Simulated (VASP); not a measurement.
# TePt (P-6m2) in VASP: further runs

One crystal, TePt, is run at these levels: PBE+U; tasks: single point.

All numbers are computed with VASP 6.6.1; they aren't measurements. Logs are shortened: lines on timing, memory, paths and dates and some standing lists are left out, and cuts for length are marked.

### Step 1. Starting point

Symmetry: P-6m2, No. 187, hexagonal system. The conventional cell has a = 3.955 Å, b = 3.955 Å, c = 3.860 Å, α = 90.00°, β = 90.00°, γ = 120.00°. Pt (site symmetry -6m2) has 6 Te at 2.99 Å as nearest neighbours. Te (site symmetry -6m2) has 6 Pt at 2.99 Å as nearest neighbours.

Measurements of this composition are mostly on another form, of space group No. 166.

### Step 2. Single point, PBE+U, collinear spin, random start

INCAR reads:

```
ALGO     = Fast           # electronic algorithm
EDIFF    = 1E-6           # SCF threshold, eV
ENCUT    = 520            # plane-wave cutoff, eV
GGA      = PE             # functional
ISIF     = 2              # what is computed and relaxed
ISMEAR   = 0              # smearing method
ISPIN    = 2              # spin polarisation
LASPH    = True           # aspherical terms in the spheres
LCHARG   = False          # write CHGCAR
LDAU     = True           # DFT+U
LDAUJ    = 0 0          
LDAUL    = 2 -1           # shell
LDAUPRINT= 1            
LDAUTYPE = 2            
LDAUU    = 7 0            # U, eV
LMAXMIX  = 4              # l up to which the mixer works
LORBIT   = 11             # projections on sites
LREAL    = False          # projectors in reciprocal space
LWAVE    = False          # write WAVECAR
MAGMOM   = 0.45 0         # initial moments
NBANDS   = 19             # bands
NELM     = 100            # most SCF steps
PREC     = Accurate       # precision mode
SIGMA    = 0.05           # smearing width, eV
```

KPOINTS reads:

```
k-points
0
Gamma
  6 6 5
```

POSCAR reads:

```
TePt
1.0
    3.9548758500      0.0000000000      0.0000000000
   -1.9774379300      3.4250229600      0.0000000000
    0.0000000000      0.0000000000      3.8597628900
Pt Te
1 1
Direct
    0.0000000000      0.0000000000      0.0000000000
    0.6666666667      0.3333333333      0.5000000000
```

Potentials or basis: VASP PAW PBE potentials, release 64 (Pt, Te).

On the command line:

```sh
$ cat potpaw_PBE.64/Pt/POTCAR potpaw_PBE.64/Te/POTCAR > POTCAR
$ mpirun -np 1 vasp_std > vasp.out
```

OUTCAR:

```text
EDIFF = 1E-6
   ENCUT = 520
   GGA = PE
   ISIF = 2
   ISMEAR = 0
   ISPIN = 2
   LASPH = True
   LORBIT = 11
   LREAL = False
   NELM = 100
   PREC = Accurate

 ion  position               nearest neighbor table
   1  0.000  0.000  0.000-   2 2.99   2 2.99   2 2.99   2 2.99   2 2.99   2 2.99
   2  0.667  0.333  0.500-   1 2.99   1 2.99   1 2.99   1 2.99   1 2.99   1 2.99

  LATTYP: Found a hexagonal cell.
 ALAT       =     3.9548758500
 C/A-ratio  =     0.9759504562

  Lattice vectors:

 A1 = (   3.9548758500,   0.0000000000,   0.0000000000)
 A2 = (  -1.9774379300,   3.4250229600,   0.0000000000)
 A3 = (   0.0000000000,   0.0000000000,   3.8597628900)

Analysis of symmetry for initial positions (statically):
=====================================================================
 Subroutine PRICEL returns:
 Original cell was already a primitive cell.

 Routine SETGRP: Setting up the symmetry group for a
 hexagonal supercell.

 Subroutine GETGRP returns: Found 12 space group operations
 (whereof 12 operations were pure point group operations)
 out of a pool of 24 trial point group operations.

The static configuration has the point symmetry D_3h.

Analysis of symmetry for dynamics (positions and initial velocities):
=====================================================================
 Subroutine PRICEL returns:
 Original cell was already a primitive cell.

 Routine SETGRP: Setting up the symmetry group for a
 hexagonal supercell.

 Subroutine GETGRP returns: Found 12 space group operations
 (whereof 12 operations were pure point group operations)
 out of a pool of 24 trial point group operations.

The dynamic configuration has the point symmetry D_3h.

Analysis of structural, dynamic, and magnetic symmetry:
=====================================================================
 Subroutine PRICEL returns:
 Original cell was already a primitive cell.

 Routine SETGRP: Setting up the symmetry group for a
 hexagonal supercell.

 Subroutine GETGRP returns: Found 12 space group operations
 (whereof 12 operations were pure point group operations)
 out of a pool of 24 trial point group operations.

The overall configuration has the point symmetry D_3h.

 Subroutine INISYM returns: Found 12 space group operations
 (whereof 12 operations are pure point group operations),
 and found     1 'primitive' translations

----------------------------------------------------------------------------------------

                                     Primitive cell

  volume of cell :      52.2826

  direct lattice vectors                    reciprocal lattice vectors
     3.954875850  0.000000000  0.000000000     0.252852438  0.145984423  0.000000000
    -1.977437930  3.425022960  0.000000000     0.000000000  0.291968846  0.000000000
     0.000000000  0.000000000  3.859762890     0.000000000  0.000000000  0.259083272

  length of vectors
     3.954875850  3.954875857  3.859762890     0.291968846  0.291968846  0.259083272

  position of ions in fractional coordinates (direct lattice)
     0.000000000  0.000000000  0.000000000
     0.666666667  0.333333333  0.500000000

  ion indices of the primitive-cell ions
   primitive index   ion index
                 1           1
                 2           2

----------------------------------------------------------------------------------------

 KPOINTS: k-points

Automatic generation of k-mesh.
 Grid dimensions read from file:
 generate k-points for:    6    6    5

 Generating k-lattice:

  Cartesian coordinates                     Fractional coordinates (reciprocal lattice)
     0.042142073  0.024330737  0.000000000     0.166666667  0.000000000  0.000000000
     0.000000000  0.048661474  0.000000000     0.000000000  0.166666667  0.000000000
     0.000000000  0.000000000  0.051816654     0.000000000  0.000000000  0.200000000

  Length of vectors
     0.048661474  0.048661474  0.051816654

[... 36 lines left out ...]
   ions per type =               1   1
   NGX,Y,Z   is equivalent  to a cutoff of  12.61, 12.61, 12.92 a.u.
   NGXF,Y,Z  is equivalent  to a cutoff of  25.22, 25.22, 25.84 a.u.
 SYSTEM =  unknown system
   PREC   = accura    normal or accurate (medium, high low for compatibility)
   ISTART =      0    job   : 0-new  1-cont  2-samecut
   ICHARG =      2    charge: 1-file 2-atom 10-const
   ISPIN  =      2    spin polarized calculation?
   LNONCOLLINEAR =      F non collinear calculations
   LSORBIT =      F    spin-orbit coupling
   LASPH  =      T    aspherical Exc in radial PAW
   ENCUT  =  520.0 eV  38.22 Ry    6.18 a.u.   7.35  7.35  7.18*2*pi/ulx,y,z
   NELM   =    100;   NELMIN=  2; NELMDL= -5     # of ELM steps
   EDIFF  = 0.1E-05   stopping-criterion for ELM
   LREAL  =      F    real-space projection
   EDIFFG = 0.1E-04   stopping-criterion for IOM
   NSW    =      0    number of steps for IOM
   IBRION =     -1    ionic relax: 0-MD 1-quasi-New 2-CG
   NFREE  =      0    steps in history (QN), initial steepest desc. (CG)
   ISIF   =      2    stress and relaxation
   ISYM   =      2    0-nonsym 1-usesym 2-fastsym
   POTIM  = 0.5000    time-step for ionic-motion
   TEBEG  =    0.0;   TEEND  =   0.0 temperature during run
   PSTRESS=    0.0 pullay stress
   NELECT =      16.0000    total number of electrons
   NUPDOWN=      -1.0000    fix difference up-down
   EMIN   =  10.00;   EMAX   =-10.00  energy-range for DOS
   EFERMI =   0.00;   METHOD = LEGACY
   ISMEAR =     0;   SIGMA  =   0.05  broadening in eV -4-tet -1-fermi 0-gaus
   EFERMI_NEDOS =   21; number of points for ismear=-14 and -15
   IALGO  =     68    algorithm
   IMIX   =      4    mixing-type and parameters
     AMIX     =   0.40;   BMIX     =  1.00
     AMIX_MAG =   1.60;   BMIX_MAG =  1.00
  volume/ion in A,a.u.               =      26.14       176.41
  Fermi-wavevector in a.u.,A,eV,Ry     =   1.103221  2.084785 16.559603  1.217096
  Thomas-Fermi vector in A             =   2.239676
   LORBIT       =     11    0 simple, 1 ext, 2 COOP (PROOUT), +10 PAW based schemes
 LDA+U is selected, type is set to LDAUTYPE =  2
   angular momentum for each species LDAUL =     2   -1
   U (eV)           for each species LDAUU =   7.0  0.0
   J (eV)           for each species LDAUJ =   0.0  0.0
   GGA     = PE    functional components
   LHFCALC =     F    Hartree Fock is set to
   AEXX    =    0.0000 exact exchange contribution
   IVDW    =     0    specifies the selected vdW correction
   LEPSILON=     F    determine dielectric tensor
   LRPA    =     F    only Hartree local field effects (RPA)
 spin polarized calculation
 RMM-DIIS sequential band-by-band and
 Gauss-broadening in eV      SIGMA  =   0.05
  energy-cutoff  :      520.00
  volume of cell :       52.28
 maximum number of plane-waves:      1430
 NGX is ok and might be reduce to    30
   NGX = 15   NGY = 15   NGZ = 15

atom =   1  type =  1  l = 2

 onsite density matrix

spin component  1

  0.9300 -0.0000  0.0000 -0.0000  0.0000
 -0.0000  0.8401 -0.0000 -0.0000 -0.0000
  0.0000 -0.0000  0.9558  0.0000  0.0000
 -0.0000 -0.0000  0.0000  0.8401 -0.0000
  0.0000 -0.0000  0.0000 -0.0000  0.9300

spin component  2

  0.9282 -0.0000  0.0000 -0.0000  0.0000
 -0.0000  0.8332 -0.0000 -0.0000  0.0000
  0.0000 -0.0000  0.9556  0.0000  0.0000
 -0.0000 -0.0000  0.0000  0.8332 -0.0000
  0.0000  0.0000  0.0000 -0.0000  0.9282

 occupancies and eigenvectors

  o =  0.8332  v =  0.0000  0.0000  0.0000  0.0000  0.0000 -0.0000 -0.3787  0.0000 -0.9255  0.0000      0.0000  0.0000  0.0000  0.0000  0.0000  0.0000  0.0000  0.0000  0.0000  0.0000
  o =  0.8332  v =  0.0000  0.0000  0.0000  0.0000  0.0000 -0.0000 -0.9255  0.0000  0.3787  0.0000      0.0000  0.0000  0.0000  0.0000  0.0000  0.0000  0.0000  0.0000  0.0000  0.0000
  o =  0.8401  v = -0.0000 -0.3787  0.0000 -0.9255  0.0000  0.0000  0.0000  0.0000  0.0000  0.0000      0.0000  0.0000  0.0000  0.0000  0.0000  0.0000  0.0000  0.0000  0.0000  0.0000
  o =  0.8401  v =  0.0000 -0.9255  0.0000  0.3787  0.0000  0.0000  0.0000  0.0000  0.0000  0.0000      0.0000  0.0000  0.0000  0.0000  0.0000  0.0000  0.0000  0.0000  0.0000  0.0000
  o =  0.9282  v =  0.0000  0.0000  0.0000  0.0000  0.0000  0.9973  0.0000 -0.0000 -0.0000  0.0734      0.0000  0.0000  0.0000  0.0000  0.0000  0.0000  0.0000  0.0000  0.0000  0.0000
  o =  0.9282  v =  0.0000  0.0000  0.0000  0.0000  0.0000  0.0734 -0.0000  0.0000 -0.0000 -0.9973      0.0000  0.0000  0.0000  0.0000  0.0000  0.0000  0.0000  0.0000  0.0000  0.0000
  o =  0.9300  v =  0.9955  0.0000 -0.0000  0.0000  0.0947  0.0000  0.0000  0.0000  0.0000  0.0000      0.0000  0.0000  0.0000  0.0000  0.0000  0.0000  0.0000  0.0000  0.0000  0.0000
  o =  0.9300  v =  0.0947 -0.0000  0.0000 -0.0000 -0.9955  0.0000  0.0000  0.0000  0.0000  0.0000      0.0000  0.0000  0.0000  0.0000  0.0000  0.0000  0.0000  0.0000  0.0000  0.0000
  o =  0.9556  v =  0.0000  0.0000  0.0000  0.0000  0.0000 -0.0000 -0.0000 -1.0000 -0.0000 -0.0000      0.0000  0.0000  0.0000  0.0000  0.0000  0.0000  0.0000  0.0000  0.0000  0.0000
  o =  0.9558  v = -0.0000 -0.0000 -1.0000 -0.0000 -0.0000  0.0000  0.0000  0.0000  0.0000  0.0000      0.0000  0.0000  0.0000  0.0000  0.0000  0.0000  0.0000  0.0000  0.0000  0.0000

 number of electron      16.0000002 magnetization       0.0415507

 Free energy of the ion-electron system (eV)
  ---------------------------------------------------
  ext. energy  EPLUGINS =         0.00000000
  ---------------------------------------------------
  free energy    TOTEN  =        -4.47584968 eV

  energy without entropy =       -4.47264845  energy(sigma->0) =       -4.47424906

 E-fermi :   6.0710     XC(G=0): -10.1937

 val. band max:        6.0464756536   @ k =   0.1667   0.1667   0.2000
 cond. band min:       6.0739773322   @ k =   0.1667   0.0000   0.4000
 fundamental gap:      0.0275016785
 Fermi energy:         6.0710285915

 spin component 1

 k-point     1 :       0.0000    0.0000    0.0000
  band No.  band energies     occupation
      1      -6.1919      1.00000
      2       1.7830      1.00000
      3       2.0430      1.00000
      4       2.0430      1.00000
      5       3.3104      1.00000
      6       3.3104      1.00000
[... 438 lines left out ...]
      5       2.8225      1.00000
      6       3.3634      1.00000
[... 11 lines left out ...]
     18      21.9955      0.00000
     19      23.7931      0.00000
 Fermi energy:         6.0710285915

 spin component 2

 k-point     1 :       0.0000    0.0000    0.0000
  band No.  band energies     occupation
      1      -6.1762      1.00000
      2       1.7893      1.00000
      3       2.0624      1.00000
      4       2.0624      1.00000
      5       3.3718      1.00000
      6       3.3718      1.00000
[... 439 lines left out ...]
      6       3.3750      1.00000
[... 11 lines left out ...]
     18      22.0092      0.00000
     19      23.7380      0.00000

------------------------ aborting loop because EDIFF is reached ----------------------------------------

  FORCE on cell =-STRESS in cart. coord.  units (eV):
  Direction    XX          YY          ZZ          XY          YZ          ZX
  --------------------------------------------------------------------------------------
  -------------------------------------------------------------------------------------
  Total       -3.8037219     -3.8037219     -5.6057336      0.0000000      0.0000000      0.0000000
  in kB     -116.5634441   -116.5634445   -171.7853283      0.0000002      0.0000000      0.0000000
  external PRESSURE =    -134.9707390 kB  Pullay stress =       0.0000000 kB

 VOLUME and BASIS-vectors are now :
 -----------------------------------------------------------------------------
  energy-cutoff  :      520.00
  volume of cell :       52.28
      direct lattice vectors                 reciprocal lattice vectors
     3.954875850  0.000000000  0.000000000     0.252852438  0.145984423  0.000000000
    -1.977437930  3.425022960  0.000000000     0.000000000  0.291968846  0.000000000
     0.000000000  0.000000000  3.859762890     0.000000000  0.000000000  0.259083272

 POSITION                                       TOTAL-FORCE (eV/Angst)
 -----------------------------------------------------------------------------------
      0.00000      0.00000      0.00000        -0.000000     -0.000000      0.000000
      1.97744      1.14167      1.92988         0.000000      0.000000      0.000000
 -----------------------------------------------------------------------------------
    total drift:                               -0.000000      0.000000      0.000000

  FREE ENERGIE OF THE ION-ELECTRON SYSTEM (eV)
  ---------------------------------------------------
  free  energy   TOTEN  =        -4.4758496761 eV

  energy  without entropy=       -4.4726484461  energy(sigma->0) =       -4.47424906

 total charge

# of ion       s       p       d       tot
------------------------------------------
    1        0.436   0.221   8.905   9.562
    2        1.429   1.670   0.045   3.145
--------------------------------------------------
tot          1.865   1.892   8.950  12.707

 magnetization (x)

# of ion       s       p       d       tot
------------------------------------------
    1        0.000   0.001   0.017   0.018
    2        0.001   0.013   0.000   0.014
--------------------------------------------------
tot          0.001   0.014   0.017   0.033
```

Run time: 41 s. Hardware: 1 thread of Intel Xeon Platinum 8488C (Sapphire Rapids), shared host; peak memory 0.2 GiB.

Results:

```yaml
Free_energy: -4.4758 eV
Pressure: -13.5 GPa
Band_gap_on_the_k_mesh: none (metal or under the smearing width)
Net_moment: 0.04 μB per cell
Valence_electrons_inside_the_program's_atomic_spheres: Pt 9.56; Te 3.15
```

Stress tensor (GPa, compression positive):
```
-11.66   0.00   0.00
  0.00 -11.66   0.00
  0.00   0.00 -17.18
```

Eigenvalues of the final occupation matrices:
```csv
site,spin,trace,eigenvalues
site 1 d,1,4.50,0.84 0.84 0.93 0.93 0.96
site 1 d,2,4.48,0.83 0.83 0.93 0.93 0.96
```

Caveat: the U is typed as a test and isn't derived for this compound.

### Step 3. Single point, PBE+U, collinear spin, ferromagnetic start

INCAR reads:

```
PREC = Accurate
ENCUT = 520
EDIFF = 1E-7
ISMEAR = 0
SIGMA = 0.05
LREAL = F
LASPH = T
NELM = 100
ALGO = Fast
ISIF = 2
LWAVE = F
LCHARG = T
ISPIN = 2
MAGMOM = 0.5 0
LORBIT = 11
NUPDOWN = 0
LMAXMIX = 4
LDAU = T
LDAUTYPE = 2
LDAUL = 2 -1
LDAUU = 7 0
LDAUJ = 0 0
LDAUPRINT = 1
GGA = PE
LELF = T
LVHAR = T
```

KPOINTS reads:

```
regular mesh
0
Gamma
  6 6 5
```

POSCAR is that of step 2.

Potentials or basis: VASP PAW PBE potentials, release 64 (Pt, Te).

On the command line:

```sh
$ cat potpaw_PBE.64/Pt/POTCAR potpaw_PBE.64/Te/POTCAR > POTCAR
$ mpirun -np 1 vasp_std > vasp.out
```

Wall time 35 s (1 thread of Intel Xeon Platinum 8488C (Sapphire Rapids), shared host); peak memory 0.19 GiB.

It converged, with:

* Free energy: -4.4759 eV
* Pressure: -13.5 GPa
* Net moment: 0.00 μB per cell
* Valence electrons inside the program's atomic spheres: Pt 9.56; Te 3.15

Stress tensor (GPa, compression positive):
```
-11.66   0.00   0.00
  0.00 -11.66   0.00
  0.00   0.00 -17.18
```

Eigenvalues of the final occupation matrices:
```csv
site,spin,trace,eigenvalues
site 1 d,1,4.49,0.84 0.84 0.93 0.93 0.96
site 1 d,2,4.49,0.84 0.84 0.93 0.93 0.96
```

Caveat: the total moment is fixed, so each spin has its own Fermi level; the U is typed as a test and isn't derived for this compound.

### Step 4. For comparison

An earlier run on the cell as given: functional PBE; potentials or basis VASP PAW PBE potentials, release 64 (Pt, Te); cutoff 520 eV; k mesh 8 × 8 × 7; occupations fermi-dirac, width 0.05 eV; no spin polarisation.

- Pressure: -11.7 GPa
- Band gap on the k mesh: none (metal or under the smearing width)

### Step 5. Summary

```csv
level,spin,U,fixed moment (μB),k mesh,smearing,gap on the mesh (eV),pressure (GPa),moment (μB)
PBE+U,"collinear, random start",Pt d U = 7 eV,-,6 × 6 × 5,gaussian 0.05 eV,none,-13.5,0.04
PBE+U,"collinear, ferromagnetic start",Pt d U = 7 eV,0,6 × 6 × 5,gaussian 0.05 eV,-,-13.5,0.00
PBE,off,-,-,8 × 8 × 7,fermi-dirac 0.05 eV,none,-11.7,-
```

Alike in all rows: task single point; potentials or basis VASP PAW PBE potentials, release 64 (Pt, Te); cell as given; cutoff (eV) 520.

The pressure there spans -13.5 GPa (PBE+U) to -11.7 GPa (PBE); a positive pressure means that this level wants a larger cell, a negative one a smaller.

Caveats: the U is typed as a test and isn't derived for this compound (some runs); the total moment is fixed, so each spin has its own Fermi level (some runs).

Absolute energies hang on the potentials; compare differences alone.
